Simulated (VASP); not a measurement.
# MgTe (P6_3/mmc) in VASP: a series of runs, part 2 of 2

VASP 6.6.1. The steps go on from the part before.

## 3. Single point, r2SCAN

The input, POSCAR:

```
MgTe
1.0
    4.2102256343      0.0000000000      0.0000000000
   -2.1051128171      3.6461623549      0.0000000000
    0.0000000000      0.0000000000      6.8610786165
Mg Te
2 2
Direct
    0.0000000000      0.0000000000      0.0000000000
    0.0000000000      0.0000000000      0.5000000000
    0.3333333333      0.6666666667      0.2500000000
    0.6666666667      0.3333333333      0.7500000000
```

The input, INCAR.step1:

```
SYSTEM = MgTe
PREC = Accurate ; ENCUT = 520
ISMEAR = 0 ; SIGMA = 0.01
LREAL = .FALSE. ; LASPH = .TRUE.
NELM = 100 ; NBANDS = 16
GGA = PE ; ALGO = Normal
EDIFF = 1E-4 ; LWAVE = .TRUE.
LCHARG = .FALSE.
```

The input, INCAR.step2:

```
SYSTEM = MgTe
PREC = Accurate ; ENCUT = 520
EDIFF = 1E-6 ; ISMEAR = 0
SIGMA = 0.01 ; LREAL = .FALSE.
LASPH = .TRUE. ; NELM = 100
ALGO = Normal ; ISIF = 2
LWAVE = .FALSE. ; LCHARG = .FALSE.
METAGGA = R2SCAN ; LMIXTAU = .TRUE.
NBANDS = 16 ; ISTART = 1
```

The input, KPOINTS:

```
Automatic mesh
0
G
  6 6 4
  0 0 0
```

Potentials or basis: VASP PAW PBE potentials, release 64 (Mg, Te).

Run with:

```sh
> cat potpaw_PBE.64/Mg/POTCAR potpaw_PBE.64/Te/POTCAR > POTCAR
> cp INCAR.step1 INCAR
> mpirun -np 1 vasp_std > vasp.out
> cp INCAR.step2 INCAR
> mpirun -np 1 vasp_std > vasp.out
```

OUTCAR:

```text
SYSTEM = MgTe
   PREC = Accurate
   ENCUT = 520
   EDIFF = 1E-6
   ISMEAR = 0
   LREAL = .FALSE.
   LASPH = .TRUE.
   NELM = 100
   ISIF = 2
   METAGGA = R2SCAN
   ISTART = 1

 ion  position               nearest neighbor table
   1  0.000  0.000  0.000-   3 2.98   4 2.98   3 2.98   4 2.98   4 2.98   3 2.98   2 3.43   2 3.43

   2  0.000  0.000  0.500-   3 2.98   4 2.98   3 2.98   4 2.98   4 2.98   3 2.98   1 3.43   1 3.43

   3  0.333  0.667  0.250-   1 2.98   2 2.98   1 2.98   2 2.98   1 2.98   2 2.98
[... 599 lines left out ...]
  Direction    XX          YY          ZZ          XY          YZ          ZX
  --------------------------------------------------------------------------------------
  -------------------------------------------------------------------------------------
  Total       -0.0836193     -0.0836193     -0.1081562     -0.0000000      0.0000000      0.0000000
  in kB       -1.2719887     -1.2719887     -1.6452362     -0.0000000      0.0000000      0.0000000
  external PRESSURE =      -1.3964045 kB  Pullay stress =       0.0000000 kB

 VOLUME and BASIS-vectors are now :
 -----------------------------------------------------------------------------
  energy-cutoff  :      520.00
  volume of cell :      105.33
      direct lattice vectors                 reciprocal lattice vectors
     4.210225634  0.000000000  0.000000000     0.237516962  0.137130482  0.000000000
    -2.105112817  3.646162355  0.000000000     0.000000000  0.274260963  0.000000000
     0.000000000  0.000000000  6.861078617     0.000000000  0.000000000  0.145749678

 POSITION                                       TOTAL-FORCE (eV/Angst)
 -----------------------------------------------------------------------------------
      0.00000      0.00000      0.00000         0.000000      0.000000      0.000000
      0.00000      0.00000      3.43054         0.000000      0.000000      0.000000
     -0.00000      2.43077      1.71527         0.000000     -0.000000      0.000000
      2.10511      1.21539      5.14581        -0.000000      0.000000     -0.000000
 -----------------------------------------------------------------------------------
    total drift:                                0.000000     -0.000000      0.000000

  FREE ENERGIE OF THE ION-ELECTRON SYSTEM (eV)
  ---------------------------------------------------
  free  energy   TOTEN  =       -63.1129929981 eV

  energy  without entropy=      -63.1129929981  energy(sigma->0) =      -63.11299300
```

OUTCAR.step1:

```text
SYSTEM = MgTe
   PREC = Accurate
   ENCUT = 520
   ISMEAR = 0
   LREAL = .FALSE.
   LASPH = .TRUE.
   NELM = 100
[... 627 lines left out ...]
      0.00000      0.00000      3.43054         0.000000      0.000000     -0.000000
     -0.00000      2.43077      1.71527        -0.000000      0.000000      0.000000
      2.10511      1.21539      5.14581         0.000000     -0.000000     -0.000000
 -----------------------------------------------------------------------------------
    total drift:                                0.000000     -0.000000      0.000000

  FREE ENERGIE OF THE ION-ELECTRON SYSTEM (eV)
  ---------------------------------------------------
  free  energy   TOTEN  =       -12.6094241287 eV

  energy  without entropy=      -12.6094241287  energy(sigma->0) =      -12.60942413
```

Run time: 3.3 min. Hardware: 1 thread of Intel Xeon Platinum 8175M at 2.50GHz (Skylake/Cascade Lake), shared host; peak memory 0.26 GiB.

What came out:

```yaml
Free_energy: -63.1130 eV
Pressure: -0.1 GPa
Band_gap_on_the_k_mesh: 1.36 eV, indirect (least direct gap 2.69 eV)
```

Caveat: the PAW data sets were made with another functional, which shifts forces and pressure a little; spin-orbit coupling is left out, which moves the levels of the heavy elements.

## 4. Single point, r2SCAN

POSCAR is that of step 3.

The input, INCAR.step1:

```
SYSTEM = MgTe
PREC     = Accurate       ! precision mode
ENCUT    = 520            ! plane-wave cutoff, eV
ISMEAR   = 0              ! smearing method
SIGMA    = 0.01           ! smearing width, eV
LREAL    = .False.        ! projectors in reciprocal space
LASPH    = .True.         ! aspherical terms in the spheres
NELM     = 100            ! most SCF steps
NBANDS   = 16             ! bands
GGA      = PE             ! functional
ALGO     = Normal         ! electronic algorithm
EDIFF    = 1E-4           ! SCF threshold, eV
LWAVE    = .True.         ! write WAVECAR
LCHARG   = .False.        ! write CHGCAR
```

The input, INCAR.step2:

```
SYSTEM = MgTe
PREC     = Accurate       ! precision mode
ENCUT    = 520            ! plane-wave cutoff, eV
EDIFF    = 1E-6           ! SCF threshold, eV
ISMEAR   = 0              ! smearing method
SIGMA    = 0.01           ! smearing width, eV
LREAL    = .False.        ! projectors in reciprocal space
LASPH    = .True.         ! aspherical terms in the spheres
NELM     = 100            ! most SCF steps
ALGO     = Normal         ! electronic algorithm
ISIF     = 2              ! what is computed and relaxed
LWAVE    = .False.        ! write WAVECAR
LCHARG   = .True.         ! write CHGCAR
METAGGA  = R2SCAN         ! meta-GGA
LMIXTAU  = .True.       
LELF     = .True.         ! ELF
LVHAR    = .True.       
NBANDS   = 16             ! bands
ISTART   = 1
```

The input, KPOINTS:

```
Automatic mesh
0
Gamma
  6 6 4
  0 0 0
```

Run with:

```sh
> cat potpaw_PBE.64/Mg/POTCAR potpaw_PBE.64/Te/POTCAR > POTCAR
> cp INCAR.step1 INCAR
> mpirun -np 1 vasp_std > vasp.out
> cp INCAR.step2 INCAR
> mpirun -np 1 vasp_std > vasp.out
```

Wall time 3.9 min (1 thread of Intel Xeon Platinum 8175M at 2.50GHz (Skylake/Cascade Lake), shared host); peak memory 0.26 GiB.

The run converged. Its results:

| Property | Result |
| --- | --- |
| Free energy | -63.1130 eV |
| Pressure | -0.1 GPa |
| Band gap on the k mesh | 1.36 eV, indirect (least direct gap 2.69 eV) |

Levels at points of the mesh, in eV from the valence-band top:
```csv
k point,band 6,band 7,band 8,band 9,band 10,band 11
"(0.00, 0.00, 0.00)",-0.14,-0.14,0.00,2.69,3.56,5.64
"(0.50, 0.00, 0.00)",-1.92,-1.86,-0.60,2.76,2.90,3.87
"(0.00, 0.00, 0.50)",-0.36,-0.36,-0.36,3.61,3.61,5.51
"(0.50, 0.00, 0.50)",-1.51,-1.37,-1.37,2.66,2.66,4.10
```

Caveat: the PAW data sets were made with another functional, which shifts forces and pressure a little; spin-orbit coupling is left out, which moves the levels of the heavy elements.
